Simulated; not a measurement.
## Be: the effect of target pressure

The system is Be.

```
CELL_PARAMETERS angstrom
0.00000 1.57905 1.57905
1.57905 0.00000 1.57905
1.57905 1.57905 0.00000
ATOMIC_POSITIONS crystal
Be 0.00000 0.00000 0.00000
```

The cell was built by a generator and needn't be a form met in nature.

Alike in all runs:

```yaml
Program: an electronic-structure code
Task: relaxation of cell and atoms
Functional: PBEsol
Potentials_or_basis: built-in PAW
Cutoff: "420 eV (not typed: the program's choice for these potentials)"
k_mesh: 14 × 14 × 14
Occupations: fermi-dirac, width 0.05 eV
Spin: no spin polarisation
```

Each run relaxes the cell or the atoms first.

| target pressure | target pressure | relaxed volume (Å³/atom) |
| --- | --- | --- |
| 0 GPa | - | 7.79 |
| 2 GPa | 2 GPa | ? |
| 5 GPa | 5 GPa | 7.50 |
| 10 GPa | 10 GPa | 7.25 |
| 20 GPa | 20 GPa | 6.84 |
| 30 GPa | 30 GPa | 6.51 |

Question: What does the run with target pressure 2 GPa give?

Answer: Relaxed volume 7.67 Å³/atom.

Worked out: In Murnaghan's law V^(-B') rises as a straight line in P. The other rows fit best with B' = 3.2, V0 = 7.79 Å³/atom and B0 = 124 GPa, which gives 7.67 Å³/atom at 2 GPa, against the run's 7.67.

Caveats: the plane-wave basis is chosen anew once the cell has moved, so the energies of steps on either side of that aren't comparable; the PAW data sets come from PBE, with cores solved anew for the run's functional, which leaves a small shift of forces and pressure; the volume moved by over 15 % (some runs).

Timing: 6 timed runs behind this (PBEsol cell relaxation) needed 1.1 to 1.5 s of wall time each (median 1.3 s), on 2 threads of Arm Neoverse V2. Launch command: `dft run input.yaml --threads 2 --pin off --max-ram 5632MiB --backend cpu --events-out ev --progress --plain --runs-dir out`. The hosts were shared with other jobs. The program was a development build.
